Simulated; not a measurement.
Two states of FeSnF6

```
CELL_PARAMETERS angstrom
5.32918 0.03363 -0.00022
-2.63547 4.55735 0.14125
-2.65508 1.65287 4.81757
ATOMIC_POSITIONS crystal
F 0.40337 0.97966 0.23947
F 0.01689 0.19168 0.25059
F 0.80913 0.58831 0.24010
F 0.58083 0.02162 0.75669
Sn 0.98212 0.80604 0.74683
F 0.19439 0.42654 0.75536
Fe 0.50121 0.48803 0.50593
F 0.99882 0.99956 0.99084
```

Single point with PBE, with U = 3.52 eV and J = 0.6 eV on Fe d (all-electron-ortho-atomic projectors). Cutoff 420 eV, PAW datasets, 4×4×4 (shifted by 0.5, 0, 0.5 steps) k mesh, fermi-dirac filling (width 0.1 eV).

State A: no moments (no spin polarisation). State B: F1 down, F3 down, Fe7 up, F8 down (collinear spin).

Compare the two self-consistent states.

State B is lower by 380.4 meV an atom at zero smearing; in free energy at this smearing B lies -367.4 meV an atom from A.

```
state  free energy (meV/atom)  largest moment in a small sphere (μB)  net moment (μB/cell)           gap on mesh (eV)  pressure (GPa)  largest force (eV/Å)
    A                   367.4                                   0.00                  0.00  0.06 (under the smearing)            -5.4                  3.45
    B                     0.0                                   3.49                  2.01                       0.26            -2.2                  3.31
```

Origin: a cell with a point defect, so it need not be a known compound. Caveats: another magnetic order, which this cell may not hold, can open a gap; the k mesh is coarse if the cell is a metal; atoms or cell far from equilibrium; the gap is not wide against the smearing.

Run times: of two timed runs behind this (inputs of 8 atoms), the shorter took 34 s of wall time and the longer 66 s, on one thread (processor not recorded). The program was a development build.
